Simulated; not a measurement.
Elements on the sites of an ideal rock salt lattice, at a guessed lattice constant:

```yaml
crystal:
  lattice:
    - [2.18249, 2.18249, 4.36498]
    - [-2.18249, -2.18249, 4.36498]
    - [6.54747, -4.36498, 2.18249]
  atoms:
    - { symbol: N, position: [0.95000, 0.75000, 0.60000] }
    - { symbol: N, position: [0.85000, 0.25000, 0.80000] }
    - { symbol: N, position: [0.75000, 0.75000, 0.00000] }
    - { symbol: N, position: [0.05000, 0.25000, 0.40000] }
    - { symbol: N, position: [0.55000, 0.75000, 0.40000] }
    - { symbol: N, position: [0.25000, 0.25000, 0.00000] }
    - { symbol: O, position: [0.35000, 0.75000, 0.80000] }
    - { symbol: O, position: [0.15000, 0.75000, 0.20000] }
    - { symbol: O, position: [0.45000, 0.25000, 0.60000] }
    - { symbol: O, position: [0.65000, 0.25000, 0.20000] }
    - { symbol: Ti, position: [0.30000, 0.50000, 0.40000] }
    - { symbol: V, position: [0.20000, 0.00000, 0.60000] }
    - { symbol: V, position: [0.10000, 0.50000, 0.80000] }
    - { symbol: V, position: [0.60000, 0.00000, 0.80000] }
    - { symbol: V, position: [0.00000, 0.00000, 0.00000] }
    - { symbol: V, position: [0.80000, 0.00000, 0.40000] }
    - { symbol: V, position: [0.50000, 0.50000, 0.00000] }
    - { symbol: Zr, position: [0.40000, 0.00000, 0.20000] }
    - { symbol: Zr, position: [0.70000, 0.50000, 0.60000] }
    - { symbol: Zr, position: [0.90000, 0.50000, 0.20000] }
```

Cell and atoms were relaxed without symmetry on coarser meshes and computed once more. Level of theory: DFT r2SCAN, scalar-relativistic, plane waves, PAW.

Plane waves to 500 eV, a k mesh through Γ of 7×7×5 on the computed 20-atom cell and Gaussian smearing (0.10 eV); no spin polarisation.

The relaxation ran on 3×3×2 (shifted) k points with a smearing of 0.1 eV, from sites shaken by 0.02 Å.

**Question.** What does the relaxation give?

**Answer.** A volume of 10.13 Å³/atom and no gap on the mesh. It lies 1.77 eV/atom below the elements' standard states (static lattices, no corrections for gases). The atoms leave their sites by 0.21 Å (root mean square) and 0.40 Å at most, and the cell stretches by up to 4.4 % at fixed volume.

```
N O Ti V Zr
1.0
     2.07673    2.18577    4.24799
    -2.19714   -2.05267    4.24165
     6.67026   -4.49472    1.96555
N O Ti V Zr
6 4 1 6 3
Direct
  0.94293 0.76484 0.62403
  0.88286 0.24496 0.79289
  0.73946 0.73431 0.99696
  0.05155 0.25501 0.40140
  0.54978 0.75887 0.40539
  0.24304 0.23247 0.99287
  0.35327 0.77143 0.79428
  0.16173 0.73640 0.19322
  0.44415 0.25093 0.59203
  0.65491 0.23768 0.19972
  0.26322 0.53970 0.41971
  0.18540 0.99613 0.57300
  0.10021 0.52428 0.83229
  0.62267 0.01645 0.83320
  0.99077 0.98090 0.96187
  0.84119 0.96469 0.41468
  0.49773 0.46917 0.95722
  0.39726 0.00072 0.20121
  0.70867 0.49947 0.60318
  0.89492 0.49613 0.19831
```

The final mesh leaves forces up to 0.18 eV/Å and stresses up to 0.4 GPa: the relaxation ran on a coarser mesh, so the cell's shape, its bonds and its energy belong partly to that mesh.

Spin polarisation was left out, and a magnetic state may lie lower.

Cost: 2 runs of about 33 core-minutes in all (earlier runs that led there not counted), on Intel Xeon Platinum 8259CL (Skylake/Cascade Lake) (shared hosts).